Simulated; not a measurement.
# NiP (P1): convergence with wavefunction cutoff

Aim: find how far wavefunction cutoff must go before the results for NiP settle, at LDA. This setting moves, with any that are tied to it; all else stays.

All numbers are computed with an electronic-structure code; they aren't measurements. Logs are shortened: lines on timing, memory, paths and dates and some standing lists are left out, and cuts for length are marked.

## (1) The cell of the first run

The typed cell holds 2 atoms: a = 3.560 Å, b = 3.560 Å, c = 3.560 Å, α = 60.00°, β = 60.00°, γ = 60.00°.

The cell was built by a generator and needn't be a form met in nature.

The cell isn't the ideal one: atoms moved at random, drawn with an rms of 0.05 Å.

## (2) With wavefunction cutoff 200 eV

Contents of input.yaml:

```yaml
crystal:
  lattice:
    - [0.0, 2.517259, 2.517259]
    - [2.517259, 0.0, 2.517259]
    - [2.517259, 2.517259, 0.0]
  atoms:
    - { symbol: Ni, position: [-0.006547, 0.015516, -0.00139], spin: 1.0 }
    - { symbol: P, position: [0.23082, 0.275674, 0.261536] }
hamiltonian:
  xc: lda
  pseudopotentials: { kind: paw }
magnetization:
  spin_polarized: true
kpoints:
  mp_grid: { grid: [7, 7, 7] }
scf:
  occupations: { method: gaussian, width: 0.05 }
output:
  forces: true
  stress: true
  eigenvalues: true
basis:
  ecutwfc: "200 eV"
```

Potentials or basis: built-in PAW.

Run with:

```sh
$ dft run input.yaml --threads 2 --pin off --max-ram 5632MiB --backend cpu --events-out ev --progress --plain --runs-dir out
```

Log:

```text
Warning: basis.ecutwfc = 200 eV is below the records' recommended 420 eV, and the density's cutoff is lower with it unless basis.ecutrho_ratio is high enough to keep the records' density cutoff: compare with a run at a higher cutoff
Warning: RAYON_NUM_THREADS=2 ignored (pool sized by the plan → 2); use --threads N
Engine: dft, aarch64-unknown-linux-gnu
Pseudopotentials: kind: paw
Pseudopotential: Ni, paw, valence charge 18, recommended cutoff 420 eV (normal), Ni.paw
Pseudopotential: P, paw, valence charge 5, recommended cutoff 420 eV (normal), P.paw
Functional definition: SPW92
  exchange = slater_x
  correlation = pw_c
Crystal: 2 atoms, lattice volume = 31.902 Å³
Basis set: ecut = 200 eV, 181 PW (Γ)
Bands: 16, of which v1, the nominal top of the filled ones, is band 12 counted from 1 (11 counted from 0)
Symmetry: 1 space group operations
Space group: P1 (ITA 1), of the structure as read, at distance tolerance 3.2e-5 Å
Magnetic group: BNS 1.1 (UNI 1), of the structure as read, at distance tolerance 3.2e-5 Å
k-points: 172 of 343 (time reversal used)
Non-local potential: Ni, projectors of the file, l = 0: 3, l = 1: 2, l = 2: 3, l = 3: 1
Non-local potential: P, projectors of the file, l = 0: 2, l = 1: 2, l = 2: 2
PAW form: soft (Blöchl's): semilocal exchange-correlation on the pseudo side does not see the compensation charge
PAW frozen core: Ni, regenerated for the run's functional, and the local potential with it (the file was generated under x = pbe(κ = 0.804, μ = 0.2195149727645171), c = pbe(β = 0.06672455060314922))
PAW frozen core: P, regenerated for the run's functional, and the local potential with it (the file was generated under x = pbe(κ = 0.804, μ = 0.2195149727645171), c = pbe(β = 0.06672455060314922))
PAW one-centre angular grid: Ni, 590 points (default); XC on 64 Gauss nodes
PAW one-centre angular grid: P, 110 points (default); XC on 64 Gauss nodes
Initial density: superposition of atomic densities (chi_scale 0.1, normalization cell)
Starting moments: Σ|m| = 1 μB on 1 of 2 sites
Initial wavefunctions: pseudopotential atomic-orbital guess
Functional: x = slater, c = lda
SCF iter   1: F=—  HF=-6486.941022 eV  |F-HF|=—  |Δ(HF+E_count)|=         —  Δρ=1.70e-1 (↑1.70e-1 ↓9.32e-2)  dr2=1.11e1  dr2_m=5.07e-1  M=0.542 μB ∫|m|=0.544 μB  β_m=0.30  ethr=3.10e-3  ⟨swp⟩=5.7  Hψ=27027  notcnv=0
Mixer restart at iter 1: flushing history
preconditioner: auto → Kerker (q_TF=auto, 2.584 Å⁻¹)  [metal: Δε(μ)=0.009 eV  Ē_g=8.936 eV  σ=0.050 eV  W_gap=0.10  n_scr=14 (ndim 8)  ℏωp=25.5 eV  f_vac=0.006  D(μ)=2.51/eV (n_scr^D=26)]
spin=Collinear: Kerker preconditioning applied to the charge; magnetization (m = ρ↑ − ρ↓) channel mixes plain (no charge-response kernel on spin).
[... 9 lines left out ...]
SCF iter  11: F=—  HF=-6484.072349 eV  |F-HF|=—  |Δ(HF+E_count)|=   3.59e-8  Δρ=3.74e-6 (↑2.15e-6 ↓3.74e-6)  dr2=9.50e-9  dr2_m=2.70e-10  M=0.000 μB ∫|m|=0.000 μB  β_m=0.97  ethr=1.36e-10  ⟨swp⟩=2.1  Hψ=8330  notcnv=0  defer=170
SCF iter  12: F=—  HF=-6484.072349 eV  |F-HF|=—  |Δ(HF+E_count)|=  1.27e-11  Δρ=1.21e-6 (↑1.21e-6 ↓9.16e-7)  dr2=1.09e-9  dr2_m=7.29e-12  M=0.000 μB ∫|m|=0.000 μB  β_m=0.99  ethr=4.13e-11  ⟨swp⟩=2.0  Hψ=7544  notcnv=0  defer=170
SCF iter  13: F=-6484.072349 eV  HF=-6484.072349 eV  |F-HF|=1.91e-11  |Δ(HF+E_count)|=  1.06e-10  Δρ=2.03e-7 (↑2.03e-7 ↓1.94e-7)  dr2=5.27e-11  dr2_m=2.19e-14  M=0.000 μB ∫|m|=0.000 μB  ethr=4.74e-12  ⟨swp⟩=3.8  Hψ=19408  notcnv=0
SCF 1 converged in 13 iterations: F = -6484.072349 eV  dr2 = 5.27e-11
WARN: the starting moments were not kept: the SCF closed with an absolute magnetisation of 9.7e-8 μB, where they sum to 1 μB in size (1 site). That is at most 0.1 of that sum. Measured as dr2_m measures the in/out step, that magnetisation stands 1.3e-14 eV from none, at or under the dr2_threshold of 1.0e-7 eV: it is no larger than a step whose dr2_m would equal this threshold. The system may hold no moment; this SCF shows only that its start led to no more than that. To try another start: raise the starting moments (crystal.atoms[].spin, magnetization.per_species, magnetization.initial_magnetization, or on a non-collinear deck that types none of these the spinor_matrix: blocks that start its atoms; where the total moment is fixed, keep their sum and leave initial_magnetization as it is; typed ones take the place of any that the run laid by itself, positive ones on a crystal's lanthanoids without a Hubbard term where scf.initial_density.shell_occupations: [] is typed) or, if the notice of its spin-set hold's release reads "site moments contracting" or "site moments show no strong build", lengthen the hold (scf.mixing.spin_hold: { on: { confirm: 4 } }). Each may lead to a state that holds a moment. A second SCF, from the converged charge density, with the starting moments and any scf.initial_density.shell_occupations laid on it anew, would have followed, and was not run: the deck does not ask for one (magnetization.retry_lost_moments is false, the default). To let it run, set magnetization.retry_lost_moments: true and run the deck again, where that key's refused combinations let it; where memory then withholds it, that run's warning says so.
SCF converged after 13 iterations
Magnetization: 0.0000 μB (11.5000 up, 11.5000 down)
Absolute magnetization: 0.0000 μB (∫|ρ↑−ρ↓|, with the PAW one-centre terms)
Spin contamination: 0.0000 ħ² per cell (⟨S²⟩ above its minimum at these occupations)
Per-site moments (μB) at R_I (Å): [(6.87770632103329e-8, 0.8839488094610508), (1.383238969815182e-8, 0.8839488094610508)]
Free energy (F): -6484.072349 eV
Harris-Foulkes:  -6484.072349 eV  (|F-HF|=1.91e-11)
Internal energy: -6484.070150 eV  (E = F + TS)
E sigma→0 (E₀):  -6484.071250 eV
Entropy (-TS):   -0.002199 eV (-1.100 meV/atom)
Fermi energy:    9.186873 eV
--- Per-component energies (eV) ---
  E_band       = -442.437959
  E_kinetic    = 388.599082
  E_local      = -4855.100901  (includes V_loc(G=0)·N_el)
  E_nonlocal   = 713.496485
  E_hartree    = 2064.048728
  E_xc         = -148.000146
  E_vxc        = -173.363269  (∫ρ·V_xc dr)
  E_paw        = -2153.246971  (= ΣΔE_a)
  E_vpaw       = -644.204529  (= ΣTr[D̂ρ^β])
  E_aug_tail   = 0.037254  (compensation charges beyond the density's cutoff)
  E_ewald      = -2494.455153
  E_core_change = 0.551472  (= ΣΔE_core)
  E_smearing   = -0.002199  (= −TS)
  E_closure    = 0.000000  (closes the sum)
  Σ components = -6484.072349   (vs F -6484.072349, Δ=0.00e0)
--- Forces (eV/Å), atoms counted from 1 ---
  atom   1  Ni     0.77095791     0.02536511    -0.08541423
  atom   2  P     -0.77096169    -0.02536356     0.08541559
  max |Σ_I F_I| component: 3.79e-6 eV/Å
--- Stress (GPa, compression-positive) ---
      -11.283120       0.456952      -0.104898
        0.456952     -10.836958      -4.237621
       -0.104898      -4.237621     -10.842068
  P = ⅓ Tr σ = -10.9874 GPa (-109.874 kbar)
--- Band table (eV; the first three rows and the last of 344) ---
  k-point 0 ↑: bands = ["-95.6640", "-55.3144", "-55.2597", "-55.2121", "-2.6732", "6.0829", "6.1618", "6.2691", "7.6760", "7.6909", "12.8130", "12.8782", "12.9280", "16.0974", "17.2563", "17.2590"]
  k-point 1 ↑: bands = ["-95.7006", "-55.7176", "-55.3856", "-55.3253", "-2.4323", "5.4706", "5.9549", "6.0894", "7.3189", "7.3574", "11.0185", "12.3566", "12.3668", "16.2651", "17.6629", "17.7038"]
  k-point 2 ↑: bands = ["-95.7588", "-55.8806", "-55.6605", "-55.6011", "-1.7584", "4.8126", "5.8190", "5.9026", "6.8778", "6.8802", "8.7187", "11.5001", "11.5857", "15.8608", "17.7658", "17.9309"]
  k-point 171 ↓: bands = ["-95.7575", "-55.8011", "-55.7553", "-55.6255", "-0.6812", "4.2930", "5.6331", "5.8712", "6.8546", "7.0110", "7.3675", "10.0406", "10.7430", "15.9145", "17.1734", "18.2244"]
```

It took 7.1 s on 2 threads of Arm Neoverse V1, shared host; peak memory 0.34 GiB.

Results:

- Free energy: -6484.0723 eV
- Pressure: -11.0 GPa
- Largest force: 0.776 eV/Å
- Band gap on the k mesh: none (metal or under the smearing width)
- Net moment: 0.00 μB per cell
- Absolute moment: 0.00 μB per cell

## (3) With wavefunction cutoff 250 eV

Changes to input.yaml since step 2:

```diff
@@ -22,2 +22,2 @@
 basis:
-  ecutwfc: "200 eV"
+  ecutwfc: "250 eV"
```

Potentials or basis: built-in PAW.

Run with:

```sh
$ dft run input.yaml --threads 2 --pin off --max-ram 5632MiB --backend cpu --events-out ev --progress --plain --runs-dir out
```

It took 8.2 s on 2 threads of Arm Neoverse V1, shared host; peak memory 0.36 GiB.

What came out:

```
Free energy            : -6496.9294 eV
Pressure               : -6.6 GPa
Largest force          : 0.603 eV/Å
Band gap on the k mesh : none (metal or under the smearing width)
Net moment             : 0.00 μB per cell
Absolute moment        : 0.00 μB per cell
```

## (4) With wavefunction cutoff 300 eV

Changes to input.yaml since step 3:

```diff
@@ -22,2 +22,2 @@
 basis:
-  ecutwfc: "250 eV"
+  ecutwfc: "300 eV"
```

Run with:

```sh
$ dft run input.yaml --threads 2 --pin off --max-ram 5632MiB --backend cpu --events-out ev --progress --plain --runs-dir out
```

It took 11 s on 2 threads of Arm Neoverse V1, shared host; peak memory 0.4 GiB.

What came out:

- Free energy: -6499.2244 eV
- Pressure: -7.4 GPa
- Largest force: 0.598 eV/Å
- Band gap on the k mesh: none (metal or under the smearing width)
- Net moment: 0.00 μB per cell
- Absolute moment: 0.00 μB per cell

## (5) With wavefunction cutoff 350 eV

Changes to input.yaml since step 4:

```diff
@@ -22,2 +22,2 @@
 basis:
-  ecutwfc: "300 eV"
+  ecutwfc: "350 eV"
```

Run with:

```sh
$ dft run input.yaml --threads 2 --pin off --max-ram 5632MiB --backend cpu --events-out ev --progress --plain --runs-dir out
```

Wall time 12 s (2 threads of Arm Neoverse V1, shared host); peak memory 0.42 GiB.

Results:

```
Free energy            : -6499.5641 eV
Pressure               : -7.6 GPa
Largest force          : 0.615 eV/Å
Band gap on the k mesh : none (metal or under the smearing width)
Net moment             : 0.00 μB per cell
Absolute moment        : 0.00 μB per cell
```

## (6) With wavefunction cutoff 400 eV

Changes to input.yaml since step 5:

```diff
@@ -22,2 +22,2 @@
 basis:
-  ecutwfc: "350 eV"
+  ecutwfc: "400 eV"
```

Potentials or basis: built-in PAW.

Run with:

```sh
$ dft run input.yaml --threads 2 --pin off --max-ram 5632MiB --backend cpu --events-out ev --progress --plain --runs-dir out
```

Wall time 13 s (2 threads of Arm Neoverse V1, shared host); peak memory 0.44 GiB.

It converged, with:

- Free energy: -6499.6004 eV
- Pressure: -7.8 GPa
- Largest force: 0.616 eV/Å
- Band gap on the k mesh: none (metal or under the smearing width)
- Net moment: 0.00 μB per cell
- Absolute moment: 0.00 μB per cell

## (7) With wavefunction cutoff 450 eV

Changes to input.yaml since step 6:

```diff
@@ -22,2 +22,2 @@
 basis:
-  ecutwfc: "400 eV"
+  ecutwfc: "450 eV"
```

Run with:

```sh
$ dft run input.yaml --threads 2 --pin off --max-ram 5632MiB --backend cpu --events-out ev --progress --plain --runs-dir out
```

Run time: 18 s. Hardware: 2 threads of Arm Neoverse V1, shared host; peak memory 0.47 GiB.

The run converged. Its results:

| Quantity | Value |
| --- | --- |
| Free energy | -6499.6031 eV |
| Pressure | -7.8 GPa |
| Largest force | 0.616 eV/Å |
| Band gap on the k mesh | none (metal or under the smearing width) |
| Net moment | 0.00 μB per cell |
| Absolute moment | 0.00 μB per cell |

## (8) With wavefunction cutoff 500 eV

Changes to input.yaml since step 7:

```diff
@@ -22,2 +22,2 @@
 basis:
-  ecutwfc: "450 eV"
+  ecutwfc: "500 eV"
```

Run with:

```sh
$ dft run input.yaml --threads 2 --pin off --max-ram 5632MiB --backend cpu --events-out ev --progress --plain --runs-dir out
```

Wall time 20 s (2 threads of Arm Neoverse V1, shared host); peak memory 0.5 GiB.

Results (log left out):

- Free energy: -6499.6041 eV
- Pressure: -7.8 GPa
- Largest force: 0.616 eV/Å
- Band gap on the k mesh: none (metal or under the smearing width)
- Net moment: 0.00 μB per cell
- Absolute moment: 0.00 μB per cell

## (9) With wavefunction cutoff 600 eV

Changes to input.yaml since step 8:

```diff
@@ -22,2 +22,2 @@
 basis:
-  ecutwfc: "500 eV"
+  ecutwfc: "600 eV"
```

Potentials or basis: built-in PAW.

Run with:

```sh
$ dft run input.yaml --threads 2 --pin off --max-ram 5632MiB --backend cpu --events-out ev --progress --plain --runs-dir out
```

Wall time 24 s (2 threads of Arm Neoverse V1, shared host); peak memory 0.56 GiB.

Results (log left out):

| Item | Value |
| --- | --- |
| Free energy | -6499.6053 eV |
| Pressure | -7.8 GPa |
| Largest force | 0.615 eV/Å |
| Band gap on the k mesh | none (metal or under the smearing width) |
| Net moment | 0.00 μB per cell |
| Absolute moment | 0.00 μB per cell |

## (10) With wavefunction cutoff 800 eV

Changes to input.yaml since step 9:

```diff
@@ -22,2 +22,2 @@
 basis:
-  ecutwfc: "600 eV"
+  ecutwfc: "800 eV"
```

Run with:

```sh
$ dft run input.yaml --threads 2 --pin off --max-ram 5632MiB --backend cpu --events-out ev --progress --plain --runs-dir out
```

Wall time 40 s (2 threads of Arm Neoverse V1, shared host); peak memory 0.71 GiB.

It converged, with:

| Item | Value |
| --- | --- |
| Free energy | -6499.6064 eV |
| Pressure | -7.8 GPa |
| Largest force | 0.615 eV/Å |
| Band gap on the k mesh | none (metal or under the smearing width) |
| Net moment | 0.00 μB per cell |
| Absolute moment | 0.00 μB per cell |

## (11) Summary

| wavefunction cutoff | energy less the tightest run, at zero smearing (meV/atom) | pressure (GPa) | largest force (eV/Å) | SCF cycles | CPU time (s) | peak memory (GiB) |
| --- | --- | --- | --- | --- | --- | --- |
| 200 eV | 7766.75 | -10.99 | 0.776 | 13 | 13 | 0.34 |
| 250 eV | 1338.54 | -6.64 | 0.603 | 13 | 15 | 0.36 |
| 300 eV | 191.03 | -7.36 | 0.598 | 12 | 21 | 0.4 |
| 350 eV | 21.18 | -7.65 | 0.615 | 12 | 23 | 0.42 |
| 400 eV | 3.02 | -7.76 | 0.616 | 12 | 25 | 0.44 |
| 450 eV | 1.68 | -7.79 | 0.616 | 13 | 34 | 0.47 |
| 500 eV | 1.17 | -7.79 | 0.616 | 13 | 39 | 0.5 |
| 600 eV | 0.55 | -7.80 | 0.615 | 13 | 47 | 0.56 |
| 800 eV | 0.00 | -7.80 | 0.615 | 13 | 77 | 0.71 |

Against the tightest run, the energy stays within 1 meV/atom from 600 eV on; the pressure stays within 0.1 GPa from 400 eV on; the largest force stays within 0.005 eV/Å from 350 eV on. The tightest run that finished is the yardstick and may itself not be fully converged.

Caveats: the PAW data sets come from PBE, with cores solved anew for the run's functional, which leaves a small shift of forces and pressure; the starting moments weren't kept.
